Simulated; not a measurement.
This run works on a generated trial structure, not on a known crystal.

Input and command of a plane-wave DFT calculation:

```yaml
crystal:
  lattice:
    - [5.5422924102, -2.7346155163, -0.0577238807]
    - [5.5422924102, 2.7346155163, -0.0577238807]
    - [-1.349430783, 0.0, 4.4175171363]
  atoms:
    - { symbol: Sb, position: [0.6798240982, 0.6798240982, 0.5977938942] }
    - { symbol: Sb, position: [0.3201759018, 0.3201759018, 0.4022061058] }
    - { symbol: Te, position: [0.0, 0.0, 0.0] }
    - { symbol: O, position: [0.5917266856, 0.0799473256, 0.7533365309] }
    - { symbol: O, position: [0.0799473256, 0.5917266856, 0.7533365309] }
    - { symbol: O, position: [0.4082733144, 0.9200526744, 0.2466634691] }
    - { symbol: O, position: [0.9200526744, 0.4082733144, 0.2466634691] }
basis:
  ecutwfc: 500
kpoints:
  mp_grid: { grid: [8, 8, 8] }
hamiltonian:
  xc: r2scan
scf:
  occupations: { method: gaussian, width: 0.01 }
output:
  forces: true
  stress: true
  eigenvalues: true
```

```bash
dft run input.yaml --threads 1 --pin off --max-ram 2560MiB --backend cpu --events-out ev --progress --plain --runs-dir out
```

Processor: Arm Neoverse V2, 1 thread, on a host shared with other jobs.

**Question.** How long does it run, and how much memory does it take?

**Answer.** About 110 s, peak memory 1.2 GiB. It solves 42 bands at 150 k points (after reduction by symmetry) with about 3389 plane waves, in 8 SCF iterations.
